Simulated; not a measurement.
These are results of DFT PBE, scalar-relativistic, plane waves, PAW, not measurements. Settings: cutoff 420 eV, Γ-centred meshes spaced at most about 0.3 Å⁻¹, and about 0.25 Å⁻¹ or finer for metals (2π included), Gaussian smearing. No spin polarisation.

Temperature and zero-point effects are left out.

Two relaxed structures of MgHgBr₃:

A.

```
CELL_PARAMETERS angstrom
5.29482 0.00000 0.00000
0.00000 5.29482 0.00000
0.00000 0.00000 5.29482
ATOMIC_POSITIONS crystal
Mg 0.50000 0.50000 0.50000
Hg 0.00000 0.00000 0.00000
Br 0.50000 0.00000 0.50000
Br 0.50000 0.50000 0.00000
Br 0.00000 0.50000 0.50000
```

B.

```
CELL_PARAMETERS angstrom
5.04548 0.00000 0.00000
0.00000 5.04548 0.00000
0.00000 0.00000 7.97842
ATOMIC_POSITIONS crystal
Mg 0.00000 0.00000 0.30418
Hg 0.50000 0.50000 0.67259
Br 0.00000 0.50000 0.39293
Br 0.50000 0.50000 0.00996
Br 0.50000 0.00000 0.39293
```

Problem. Which would you expect to be lower, and how large is the difference?

Solution. A is lower, by 143 meV/atom. A has the cubic perovskite type, space group Pm-3m (No. 221), 29.7 Å³/atom and no gap on its mesh; B has space group P4mm (No. 99), 40.6 Å³/atom and no gap. Counting Br atoms around Hg and Mg (those within 1.25 times the shortest such distance or 1.15 times the sum of covalent radii; the shortest distance is added where it is long for a bond), A has Mg 6, Hg 12 from 3.7 Å and B has Mg 4, Hg 1. Both come from invented guesses.

No dispersion correction is applied, so the spacing and binding between layers, chains or molecules are poorly described (P4mm), and this can change margins and order among such cells. Spin–orbit coupling, which can matter for Hg, is left out. In Pm-3m, P4mm an odd number of electrons in the primitive cell allows no gap without spin; a larger cell or a magnetic state could open one. Cells relaxed within their symmetry can be saddle points.
